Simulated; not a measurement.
2 distorted cells of O, built from a small cell holding one bonded unit. PBE, all-electron LAPW, scalar relativity, no spin–orbit coupling, point nucleus. Sampling: 2×2×2 (half-step shift) mesh with 0.15 eV Fermi–Dirac smearing (a coarse mesh, not converged over the zone). For a metal, stress, forces and moments on so few k-points can be far from the converged ones. Spin-restricted. Loosely bonded atoms or small units may carry spin, which this run forbids.

**Question.** Rank the cells by free energy an atom on this mesh, lowest first.
A.
15.31 Å³ an atom
```xyz
2
Lattice="-1.9919 2.0052 1.8303 2.0495 -2.0707 1.9534 1.9578 2.0366 -1.8958" Properties=species:S:1:pos:R:3 pbc="T T T"
O     0.8837    1.7540    0.2257
O     0.8310    1.4491    1.4096
```
B.
9.08 Å³ an atom
```xyz
2
Lattice="-1.6815 1.5738 1.7108 1.5720 -1.5829 1.6104 1.7873 1.6887 -1.7199" Properties=species:S:1:pos:R:3 pbc="T T T"
O     0.6260    0.6793   -0.1485
O     0.4985   -0.4813   -0.0123
```

**Answer.** A (lowest), B (+0.51 eV an atom).

From the lowest up, pressure and r.m.s. force: 2.5 GPa, 0.58 eV/Å; 43.4 GPa, 2.26 eV/Å.
